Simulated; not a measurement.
Theory: DFT PBE, scalar-relativistic, plane waves, PAW. All cells share a 420 eV cutoff and Γ-centred k meshes spaced at most about 0.3 Å⁻¹ (about 0.25 or finer for metals, 2π included). No spin polarisation in the final relaxations.

These are static total energies at zero pressure. All come from trial cells, and lower structures may exist.

Task: These unrelaxed guesses for CdIn2O2 are each relaxed within their symmetry. Order them by the energy at which they end, lowest first.
A.

```
Cd In O
1.0
     3.95453    0.00000    0.00000
    -1.97727    3.42473    0.00000
     0.00000    0.00000    7.82291
Cd In O
1 2 2
Cartesian
  1.9773 1.1416 0.0000
  0.0000 0.0000 5.5049
  0.0000 0.0000 2.3180
  1.9773 1.1416 3.9115
  0.0000 2.2832 0.0000
```

B.

```
Cd In O
1.0
     3.77078    0.00000    0.00000
    -1.88539    3.26559    0.00000
     0.00000    0.00000    6.57913
Cd In O
1 2 2
Direct
  0.00000 0.00000 0.00000
  0.66667 0.33333 0.71643
  0.33333 0.66667 0.28357
  0.66667 0.33333 0.37081
  0.33333 0.66667 0.62919
```

C.

```
Cd In O
1.0
    -2.89256    2.89256    3.28972
     2.89256   -2.89256    3.28972
     2.89256    2.89256   -3.28972
Cd In O
1 2 2
Direct
  0.00000 0.00000 0.00000
  0.75000 0.25000 0.50000
  0.25000 0.75000 0.50000
  0.50000 0.00000 0.50000
  0.00000 0.50000 0.50000
```

D.

```
Cd In O
1.0
     4.18006    0.00000    0.00000
     0.00000    4.18006    0.00000
     0.00000    0.00000    5.88635
Cd In O
1 2 2
Cartesian
  0.0000 0.0000 0.0000
  2.0900 2.0900 4.3852
  2.0900 2.0900 1.5011
  2.0900 2.0900 2.9432
  2.0900 2.0900 0.0000
```

Result: B (ends in P-3m1, 0 meV/atom), A (ends in P-6m2, 248 meV/atom), C (ends in I4/mmm, 0.39 eV/atom), D (ends in P4/mmm, 0.42 eV/atom).

Weakly bound directions are ill-defined at this level, which has no dispersion term (P-6m2, P4/mmm), and this can change margins and order among such cells. Cells relaxed within their symmetry can be saddle points. Some types were kept out of the candidates beforehand, so the set may lack a known form.

Run times: 4 of the runs behind this (PBE cell relaxation; inputs of 5 atoms) needed 78 s to 2.8 min of wall time each, on one thread of Intel Xeon at 2.7 GHz. Launch command: `dft run input.yaml --threads 1 --pin off --max-ram 2560MiB --backend cpu --events-out ev --progress --plain --runs-dir out`. The hosts were shared with other jobs. The program was a development build.
